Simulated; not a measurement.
## Nb3B: competing structures

All numbers below come from DFT PBE, scalar-relativistic, plane waves, PAW. Settings: cutoff 420 eV, Γ-centred meshes spaced at most about 0.3 Å⁻¹, and about 0.25 Å⁻¹ or finer for metals (2π included), Gaussian smearing. No spin polarisation.

The zero of energy is the elements' standard structures at the same level; no fitted shifts are applied.

All energies are static (0 K, no zero-point motion). Only the structures computed here compete, so a lower one can exist.

Invented guesses were relaxed alike, and ends that match in structure were merged. ΔE counts from the first row. Coordination counts Nb atoms around B (those within 1.25 times the shortest such distance or 1.15 times the sum of covalent radii; a plus sign parts nearer from farther groups). The ends were matched against large subsets of the Crystallography Open Database and the Materials Project, so a missing match doesn't prove that a structure is unreported.

| # | reached from | type and space group | atoms | Å³/atom | coordination | ΔE (meV/atom) | gap on mesh (eV) | in databases |
| --- | --- | --- | --- | --- | --- | --- | --- | --- |
| 1 | Cu3Pd type (P4/mmm) | P4/mmm (No. 123) | 4 | 15.2 | B 8+4 | 0 | 0.00 | no match |
| 2 | MnZn3 type (Pm-3m) | Cu3Au (L1_2), Pm-3m (No. 221) | 4 | 15.1 | B 12 | 84 | 0.00 | no match |
| 3 | BiF3 (D0_3) type (Fm-3m) | BiF3 (D0_3), Fm-3m (No. 225) | 4 | 15.3 | B 8+6 | 207 | 0.00 | no match |
| 4 | random cell | Im-3m (No. 229) | 4 | 16.9 | B 6 | 836 | 0.00 | no match |

The lowest: Space group P4/mmm (No. 123), tetragonal, a = 4.227 Å, c = 3.394 Å. Nb on a site of symmetry mmm has 4 B at 2.71 Å, 4 Nb at 2.71 Å, 4 Nb at 2.99 Å and 2 Nb at 3.39 Å; Nb on a site of symmetry 4/mmm is surrounded by 8 Nb at 2.71 Å, 4 B at 2.99 Å and 2 Nb at 3.39 Å; B is surrounded by 8 Nb at 2.71 Å, 4 Nb at 2.99 Å and 2 B at 3.39 Å. Its energy over the elements is +0.18 eV/atom. The separate elements lie lower, so it is unstable against them. An observed structure of this formula, if there is one, may be missing.

```cif
data_structure
_symmetry_space_group_name_H-M 'P4/mmm'
_symmetry_Int_Tables_number 123
_cell_length_a 4.2269
_cell_length_b 4.2269
_cell_length_c 3.3938
_cell_angle_alpha 90.000
_cell_angle_beta 90.000
_cell_angle_gamma 90.000
_cell_volume 60.64
loop_
_atom_site_label
_atom_site_type_symbol
_atom_site_symmetry_multiplicity
_atom_site_Wyckoff_symbol
_atom_site_fract_x
_atom_site_fract_y
_atom_site_fract_z
_atom_site_occupancy
Nb1 Nb 2 e 0.00000 0.50000 0.50000 1
Nb2 Nb 1 c 0.50000 0.50000 0.00000 1
B1 B 1 a 0.00000 0.00000 0.00000 1
```

The second: Space group Pm-3m (No. 221), cubic, a = 3.927 Å. Nb is surrounded by 4 B at 2.78 Å and 8 Nb at 2.78 Å; around B lie 12 Nb at 2.78 Å. Counting Nb atoms around B, the first has B 8+4 and the second has B 12. Cells relaxed within their symmetry can be saddle points.

```yaml
crystal:
  lattice:
    - [3.92687, 0.00000, 0.00000]
    - [0.00000, 3.92687, 0.00000]
    - [0.00000, 0.00000, 3.92687]
  atoms:
    - { symbol: Nb, position: [0.00000, 0.50000, 0.50000] }
    - { symbol: Nb, position: [0.50000, 0.00000, 0.50000] }
    - { symbol: Nb, position: [0.50000, 0.50000, 0.00000] }
    - { symbol: B, position: [0.00000, 0.00000, 0.00000] }
```

Some candidate types were left out of the draw beforehand, so a known form may be missing.
